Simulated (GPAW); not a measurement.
# HfGe (P1) in GPAW: convergence with convergence criteria

Aim: find how far convergence criteria must go before the results for HfGe settle, at r2SCAN. This setting moves, with any that are tied to it; all else stays.

Everything below comes from runs of GPAW 26.7.0. Logs are shortened: lines on timing, memory, paths and dates and some standing lists are left out, and cuts for length are marked. The log counts tension as positive stress, the text compression.

## (1) The cell of the first run

The typed cell holds 2 atoms: a = 3.596 Å, b = 3.596 Å, c = 3.596 Å, α = 90.00°, β = 90.00°, γ = 90.00°.

The cell was built by a generator and needn't be a form met in nature.

The cell isn't the ideal one: atoms moved at random, drawn with an rms of 0.1 Å.

## (2) With convergence criteria density=0.001 energy=0.01 eigenstates=0.0001

File run.py:

```python
from ase.dft.bandgap import bandgap
from ase.io import read, write
from ase.units import GPa
from gpaw import GPAW, PW

atoms = read('HfGe.xyz')

calc = GPAW(mode=PW(600),
            xc='MGGA_X_R2SCAN+MGGA_C_R2SCAN',
            kpts={'size': (5, 5, 5), 'gamma': True},
            occupations={'name': 'fermi-dirac', 'width': 0.05},
            nbands=18,
            convergence={'density': 0.001, 'energy': 0.01, 'eigenstates': 0.0001},
            maxiter=100,
            txt='gpaw.txt')
atoms.calc = calc
energy = atoms.get_potential_energy()
forces = atoms.get_forces()
stress = atoms.get_stress()
calc.write('gs.gpw')
write('result.traj', atoms)
print(f'Energy: {energy:.6f} eV')
print('Forces (eV/A):')
print(forces.round(4))
print('Stress (GPa):', (stress / GPa).round(3))
print('Fermi level:', round(calc.get_fermi_level(), 4), 'eV')
print(f'Gap: {bandgap(calc)[0]:.4f} eV, direct: {bandgap(calc, direct=True)[0]:.4f} eV')
```

File HfGe.xyz:

```xyz
2
Lattice="3.5957693100 0.0000000000 0.0000000000 0.0000000000 3.5957693100 0.0000000000 0.0000000000 0.0000000000 3.5957693100" Properties=species:S:1:pos:R:3 pbc="T T T"
Hf     0.0072167090      0.0645260803      0.0675716969
Ge     1.8483692561      1.7864501086      1.7075049934
```

Potentials or basis: GPAW PAW data sets (gpaw-data 1.2.1), pw.

The run is started by

```console
> OMP_NUM_THREADS=1 python run.py
```

It took 70 s on 1 thread of Arm Neoverse V1, shared host; peak memory 0.32 GiB.

Results:

| Property | Result |
| --- | --- |
| Free energy | -32.7309 eV |
| Pressure | -17.2 GPa |
| Largest force | 0.071 eV/Å |
| Band gap on the k mesh | none (metal or under the smearing width) |

## (3) With convergence criteria default

run.py, as its differences from that of step 2:

```diff
@@ -12,3 +12,2 @@
             nbands=18,
-            convergence={'density': 0.001, 'energy': 0.01, 'eigenstates': 0.0001},
             maxiter=100,
```

HfGe.xyz is that of step 2.

Potentials or basis: GPAW PAW data sets (gpaw-data 1.2.1), pw.

The run is started by

```console
> OMP_NUM_THREADS=1 python run.py
```

It took 95 s on 1 thread of Arm Neoverse V1, shared host; peak memory 0.32 GiB.

The run converged. Its results:

* Free energy: -32.7309 eV
* Pressure: -17.2 GPa
* Largest force: 0.068 eV/Å
* Band gap on the k mesh: none (metal or under the smearing width)

## (4) With convergence criteria density=1e-05 energy=1e-05

run.py, as its differences from that of step 3:

```diff
@@ -12,2 +12,3 @@
             nbands=18,
+            convergence={'density': 1e-05, 'energy': 1e-05},
             maxiter=100,
```

HfGe.xyz is that of step 3.

The run is started by

```console
> OMP_NUM_THREADS=1 python run.py
```

It took 1.7 min on 1 thread of Arm Neoverse V1, shared host; peak memory 0.32 GiB.

Results (log left out):

- Free energy: -32.7309 eV
- Pressure: -17.2 GPa
- Largest force: 0.068 eV/Å
- Band gap on the k mesh: none (metal or under the smearing width)

## (5) With convergence criteria density=1e-05 forces=0.0001

run.py, as its differences from that of step 4:

```diff
@@ -12,3 +12,3 @@
             nbands=18,
-            convergence={'density': 1e-05, 'energy': 1e-05},
+            convergence={'density': 1e-05, 'forces': 0.0001},
             maxiter=100,
```

HfGe.xyz is that of step 4.

The run is started by

```console
> OMP_NUM_THREADS=1 python run.py
```

Wall time 1.7 min (1 thread of Arm Neoverse V1, shared host); peak memory 0.32 GiB.

The run converged. Its results:

- Free energy: -32.7309 eV
- Pressure: -17.2 GPa
- Largest force: 0.068 eV/Å
- Band gap on the k mesh: none (metal or under the smearing width)

## (6) With convergence criteria density=1e-06 energy=1e-06 eigenstates=1e-10

run.py, as its differences from that of step 5:

```diff
@@ -12,3 +12,3 @@
             nbands=18,
-            convergence={'density': 1e-05, 'forces': 0.0001},
+            convergence={'density': 1e-06, 'energy': 1e-06, 'eigenstates': 1e-10},
             maxiter=100,
```

HfGe.xyz is that of step 5.

Potentials or basis: GPAW PAW data sets (gpaw-data 1.2.1), pw.

The run is started by

```console
> OMP_NUM_THREADS=1 python run.py
```

gpaw.txt:

```text
__  _  _
 | _ |_)|_||  |
 |__||  | ||/\| - 26.7.0

Input parameters:
  mode=PW(ecut=600.0),
  convergence={'density': 1e-06, 'energy': 1e-06, 'eigenstates': 1e-10},
  kpts=MonkhorstPack(size=(5, 5, 5), gamma=True),
  maxiter=100,
  nbands=18,
  occupations=Occupations(name='fermi-dirac', width=0.05),
  xc=XC(name='MGGA_X_R2SCAN+MGGA_C_R2SCAN')

Diagonalizing LCAO Hamiltonian
Converting LCAO to pw mode
   .--------.
  /|        |
 * |        |
 | |   Ge   |
 | .--------.
 |/        /
 Hf-------*

Atoms  # Å, Bohr magnetons
|   | symbol |        x |        y |        z |    initial magnetic moments |
|---|--------|----------|----------|----------|-----------------------------|
| 0 |     Hf | 0.007217 | 0.064526 | 0.067572 | ( 0.0000,  0.0000,  0.0000) |
| 1 |     Ge | 1.848369 | 1.786450 | 1.707505 | ( 0.0000,  0.0000,  0.0000) |

Unit cell  # Å
| periodic |        x |        y |        z |  lengths |    angles |
|----------|----------|----------|----------|----------|-----------|
|      yes | 3.595769 | 0.000000 | 0.000000 | 3.595769 | 90.000000 |
|      yes | 0.000000 | 3.595769 | 0.000000 | 3.595769 | 90.000000 |
|      yes | 0.000000 | 0.000000 | 3.595769 | 3.595769 | 90.000000 |

Number of symmetries: 1
Symmetry operations  # r_c * U_cc + t_c -> r_c
|   | kind |            matrix            |
|---|------|------------------------------|
| 0 |  E   |  1, 0, 0,  0, 1, 0,  0, 0, 1 |

BZ-sampling:
  Number of BZ points: 125
  Number of IBZ points: 63

  Monkhorst-Pack size: [5, 5, 5]
  Monkhorst-Pack shift: [0, 0, 0]

K-points  # in reciprocal-cell coordinates
|     |                                coordinates |     weight |
|-----|--------------------------------------------|------------|
|   0 | (  0.00000000,   0.00000000,   0.00000000) | 0.00800000 |
|   1 | (  0.00000000,   0.00000000,   0.20000000) | 0.01600000 |
|   2 | (  0.00000000,   0.00000000,   0.40000000) | 0.01600000 |
|   3 | (  0.00000000,   0.20000000,  -0.40000000) | 0.01600000 |
|   4 | (  0.00000000,   0.20000000,  -0.20000000) | 0.01600000 |
|   5 | (  0.00000000,   0.20000000,   0.00000000) | 0.01600000 |
|   6 | (  0.00000000,   0.20000000,   0.20000000) | 0.01600000 |
|   7 | (  0.00000000,   0.20000000,   0.40000000) | 0.01600000 |
|   8 | (  0.00000000,   0.40000000,  -0.40000000) | 0.01600000 |
|   9 | (  0.00000000,   0.40000000,  -0.20000000) | 0.01600000 |
| ... |                                            |            |
|  62 | (  0.40000000,   0.40000000,   0.40000000) | 0.01600000 |

Plane wave coefficients: 1562
Cutoff: 600.0 eV

Spin-components: 1 (collinear spins)
Bands:           18
Projectors:      11
Spin-degeneracy: 2
Datatype:        complex128

Parallelization:
  kpt:    1
  domain: 1
  band:   1

Density:
  Valence electrons: 16.0
  Components: 1
  Grid points: [21 21 21]
  Charge: 0.0  # |e|

Potential:
  Grid points: [21 21 21]

species:
  Hf:
    name:    Hafnium
    Z:       72.0
    valence: 12
    core:    60
    charge:  0.0  # [|e|]
    compensation charges:
      type: gauss
      rc: 0.41  # [Å]
      lmax: 2
    cutoffs:
      filter: 2.36  # [Å]
      core: 4.02  # [Å]
    projectors
    | kind |    occ | energy [eV] | rcut [Å] |
    |------|--------|-------------|----------|
    |   5s |  2.000 |     -66.831 |    1.397 |
    |   6s |  2.000 |      -5.097 |    1.397 |
    |   5p |  6.000 |     -35.599 |    1.307 |
    |   6p |  0.000 |      -1.401 |    1.307 |
    |   5d |  2.000 |      -2.699 |    1.334 |
    |    d |        |      24.513 |    1.334 |

    Using partial waves for Hf as LCAO basis

  Ge:
    name:    Germanium
    Z:       32.0
    valence: 4
    core:    28
    charge:  0.0  # [|e|]
    compensation charges:
      type: gauss
      rc: 0.32  # [Å]
      lmax: 2
    cutoffs:
      filter: 1.77  # [Å]
      core: 3.42  # [Å]
    projectors
    | kind |    occ | energy [eV] | rcut [Å] |
    |------|--------|-------------|----------|
    |   4s |  2.000 |     -11.726 |    1.005 |
    |   4p |  2.000 |      -3.896 |    1.005 |
    |    s |        |      15.485 |    1.005 |
    |    p |        |      23.315 |    1.005 |
    |    d |        |       0.000 |    1.005 |

    Using partial waves for Ge as LCAO basis

Reference energy: -466983.753128  # eV

eigensolver:
  PPCG
  Converge bands: occupied
  niter=2

density mixing:
  MSR1-Mixer
  Pratt-step length: 0.05
  Maximum mixing coefficient: 0.75
  Old densities: 10
  SVD Regularization: 0.005
  Good broyden scale: 1.0
  Trust region scale: 1.0
  Backstep threshold: 4.0
  History deletion threshold: 6.0
  Fourier metric: weight=20.0, sigma=0.015

occupation numbers:
  Fermi-Dirac:
    width: 0.0500  # eV

poisson solver:
  ecut: 4800.0  # eV

xc functional:
  name: MGGA_X_R2SCAN+MGGA_C_R2SCAN with 2 nearest neighbor stencil

convergence criteria:
- Maximum integral of absolute [dens]ity change: 1e-06 electrons / valence electron
- Maximum [total energy] change in last 3 cyles: 1e-06 eV / valence electron
- Maximum integral of absolute [eigenst]ate change: 1e-10 eV^2 / valence electron
maximum number of iterations: 100

SCF iterations
|iter     | |      energy | eigst |  dens |
|---------|-|-------------|-------|-------|
|iter:   1| |  -35.161517 | -0.51 |       |
|iter:   2| |  -32.764956 | -1.93 | -1.12 |
|iter:   3| |  -32.746310 | -1.44 | -1.14 |
|iter:   4| |  -32.712385 | -2.72 | -1.54 |
|iter:   5| |  -32.718939 | -3.17 | -1.97 |
|iter:   6| |  -32.719398 | -4.54 | -2.61 |
|iter:   7| |  -32.719572 | -5.32 | -3.10 |
|iter:   8| |  -32.719588 | -6.84 | -3.84 |
|iter:   9| |  -32.719595 | -7.50 | -4.29 |
|iter:  10| |  -32.719595c| -9.10 | -5.04 |
|iter:  11| |  -32.719595c|-10.04c| -5.54 |
|iter:  12| |  -32.719595c|-10.27c| -6.12c|

Converged in 12 steps
Energy contributions relative to reference atoms: (reference = -466983.753128)

Energy contributions:
  Kinetic:          -2.087603
  Coulomb:           0.361650
  Zero:             -0.568542
  External:          0.000000
  Xc:              -30.413834
  Entropy:          -0.022533
  Spinorbit:         0.000000
  ----------------------------
  Free energy:     -32.730862
  Extrapolated:    -32.719595

dipole moment: (-12.912097, -12.098916, -12.080833)  # |e|*Ang

Fermi level: 7.692
Eigenvalues  # (at kpt = [0.000, 0.000, 0.000])
| band index |      eig [eV] | occ [0-2] |
|------------|---------------|-----------|
|          0 |       -57.064 |     2.000 |
|          1 |       -25.069 |     2.000 |
|          2 |       -25.063 |     2.000 |
|          3 |       -25.062 |     2.000 |
|          4 |        -3.232 |     2.000 |
|          5 |         6.402 |     2.000 |
|          6 |         6.483 |     2.000 |
|          7 |         9.011 |     0.000 |
|          8 |         9.072 |     0.000 |
|          9 |         9.281 |     0.000 |
|         10 |        10.639 |     0.000 |
|         11 |        10.716 |     0.000 |
|         12 |        10.732 |     0.000 |
|         13 |        10.957 |     0.000 |
|         14 |        17.822 |     0.000 |
|        ... |               |           |
|         17 |        22.714 |     0.000 |

No gap
No difference between direct/indirect transitions

Forces  # eV/Ang
|        x |        y |        z |
|----------|----------|----------|
|  0.01451 | -0.02552 | -0.06158 |  # Hf   0
| -0.01454 |  0.02552 |  0.06158 |  # Ge   1

Stress tensor  # eV/Ang^3
|         x |         y |         z |
|-----------|-----------|-----------|
|  0.107478 | -0.000340 | -0.000320 |
| -0.000340 |  0.107604 |  0.000413 |
| -0.000320 |  0.000413 |  0.107507 |

# Writing to gs.gpw (mode='')
```

It took 2 min on 1 thread of Arm Neoverse V1, shared host; peak memory 0.32 GiB.

What came out:

```yaml
Free_energy: -32.7309 eV
Pressure: -17.2 GPa
Largest_force: 0.068 eV/Å
Band_gap_on_the_k_mesh: none (metal or under the smearing width)
```

## (7) Summary

```tsv
convergence criteria	energy less the tightest run, at zero smearing (meV/atom)	largest force (eV/Å)	SCF cycles	CPU time (s)	peak memory (GiB)
density=0.001 energy=0.01 eigenstates=0.0001	0.01	0.071	7	70	0.32
default	0.00	0.068	9	95	0.32
density=1e-05 energy=1e-05	0.00	0.068	10	100	0.32
density=1e-05 forces=0.0001	0.00	0.068	11	100	0.32
density=1e-06 energy=1e-06 eigenstates=1e-10	0.00	0.068	12	120	0.32
```

Against the tightest run, the energy stays within 1 meV/atom from density=0.001 energy=0.01 eigenstates=0.0001 on; the largest force stays within 0.005 eV/Å from density=0.001 energy=0.01 eigenstates=0.0001 on. The tightest run that finished is the yardstick and may itself not be fully converged.

Caveats: the PAW data sets were made with another functional, which shifts forces and pressure a little.
